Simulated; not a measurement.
input.yaml:

```yaml
crystal:
  lattice:
    - [2.0844236761, 1.2034425705, 7.9764471708]
    - [-2.0844236761, 1.2034425705, 7.9764471708]
    - [0.0, -2.406885141, 7.9764471708]
  atoms:
    - { symbol: Rb, position: [0.5, 0.5, 0.5] }
    - { symbol: Lu, position: [0.0, 0.0, 0.0] }
    - { symbol: Se, position: [0.269151541, 0.269151541, 0.269151541] }
    - { symbol: Se, position: [0.730848459, 0.730848459, 0.730848459] }
basis:
  ecutwfc: 500
  ecutrho_ratio: 4
kpoints:
  mp_grid: { grid: [10, 10, 10] }
hamiltonian:
  xc: r2scan
scf:
  occupations: { method: gaussian, width: 0.05 }
output:
  forces: true
  stress: true
  eigenvalues: true
  populations: true
  hubbard: { sites: [{ species: Lu, l: f }] }
  write_density: true
  write_potential: true
  elf: true
  volumetric_format: npy
```

Launched as:
```sh
dft run input.yaml --threads 2 --pin off --max-ram 2662MiB --backend cpu --events-out ev --progress --plain --runs-dir out
```

The start was a prototype's sites filled with these elements; the Crystallography Open Database holds the compound in this structure.

Problem. Predict the main results.

Solution. Pressure -0.9 GPa, gap on the mesh 2.40 eV, largest force component 0.085 eV/Å (r²SCAN, scalar-relativistic).

What the program printed, in part:

```
Lu: projections on atomic orbitals take those of the free atom [Kr 4d10] 4f14 5s2 5p6 5d1 6s2, of charge +0.00 (hamiltonian.pseudopotentials.projection_atoms); the dataset's partial waves leave at most 5.1e-5 of an orbital's norm unspanned inside its sphere
Pseudopotentials: kind: paw
Pseudopotential: Rb, paw, valence charge 9, recommended cutoff 500 eV (meta_gga), Rb.paw
Pseudopotential: Lu, paw, valence charge 25, recommended cutoff 500 eV (meta_gga), Lu.paw
Pseudopotential: Se, paw, valence charge 16, recommended cutoff 500 eV (meta_gga), Se.paw
Crystal: 4 atoms, lattice volume = 120.053 Å³
Basis set: ecut = 500 eV, 3041 PW (Γ), FFT grids on a1−a2, a2, −a2+a3, exchange–correlation on 128×256×128 points (64 copies of the dense FFT grid, shifted against one another)
Bands: 40, of which v1, the nominal top of the filled ones, is band 33 counted from 1 (32 counted from 0)
Symmetry: 12 space group operations
Space group: R-3m (ITA 166), of the structure as read, at distance tolerance 4.9e-5 Å
k-points: 116 of 1000
Initial density: superposition of atomic densities (neutral atoms: chi_scale 0, normalization atom), corrected by the library's trained network
Initial wavefunctions: pseudopotential atomic-orbital guess
Functional: x = r2scan, c = r2scan; τ floored in thin density (d = 2e-4 eV/Å³)
```

SCF trace (energy estimate counted from the last row):
```
iteration  ΔE (eV)  density residual (eV)
        1  3.4e-03                3.10e-2
        2   -0.005                1.27e-2
        3  2.2e-04                3.82e-3
        4  1.8e-04                3.45e-4
        5  1.5e-04                2.62e-5
        6  2.0e-06                3.53e-6
        7  1.0e-06                1.55e-7
        8    0.000                2.46e-8
```

```
SCF 1 converged in 8 iterations: F = -28985.804575 eV  dr2 = 2.46e-8
SCF converged after 8 iterations
Free energy (F): -28985.804575 eV
E sigma→0 (E₀):  -28985.804575 eV
Fermi energy:    8.505809 eV
--- Per-component energies (eV) ---
  E_band       = -976.414788
  E_kinetic    = 850.486386
  E_local      = -15410.556413  (includes V_loc(G=0)·N_el)
  E_nonlocal   = -450.257489
  E_hartree    = 6957.135813
  E_xc         = -538.400985
  E_vxc        = -657.464410  (∫ρ·V_xc dr)
  E_paw        = -13866.649832  (= ΣΔE_a)
  E_vpaw       = 742.823474  (= ΣTr[D̂ρ^β])
  E_aug_tail   = -0.000408  (compensation charges beyond the density's cutoff)
  E_vtau       = 34.282207  (kinetic-family band-sum trace: ∫τ·v_τ [+ j·A + Jᵃ·Aᵃ] dr)
  E_ewald      = -6524.562702
  E_core_change = -2.998945  (= ΣΔE_core)
  E_smearing   =  0.000000  (= −TS)
--- Forces (eV/Å), atoms counted from 1 ---
  atom   1  Rb     0.00000000     0.00000000     0.00000000
  atom   2  Lu     0.00000000     0.00000000     0.00000000
  atom   3  Se     0.00000000     0.00000000     0.08502432
  atom   4  Se     0.00000000     0.00000000    -0.08502432
--- Stress (GPa, compression-positive) ---
       -0.928747       0.000000       0.000000
        0.000000      -0.928747       0.000000
        0.000000       0.000000      -0.857574
  P = ⅓ Tr σ = -0.9050 GPa (-9.050 kbar)
--- Löwdin populations: 4 sites ---
  site symbol       q [e]
     0     Rb      8.2437
     1     Lu     24.2639
     2     Se     16.6814
     3     Se     16.6814
--- Occupation matrices: 1 shell (Löwdin-built; ε = 2.00e-2, provisional) ---
  Lu1 f_4F -      Tr n = 6.9983  λ = 1.000 1.000 1.000 1.000 1.000 1.000 1.000
```

It ran for 20 s on 2 threads of Intel(R) Xeon(R) 6975P-C (Granite Rapids) (shared host), peak memory 1.1 GiB.

Absolute energies hang on the potentials; compare differences alone.

Semilocal functionals underestimate band gaps, commonly by a third or more. No spin–orbit coupling, a notable omission for heavy elements.
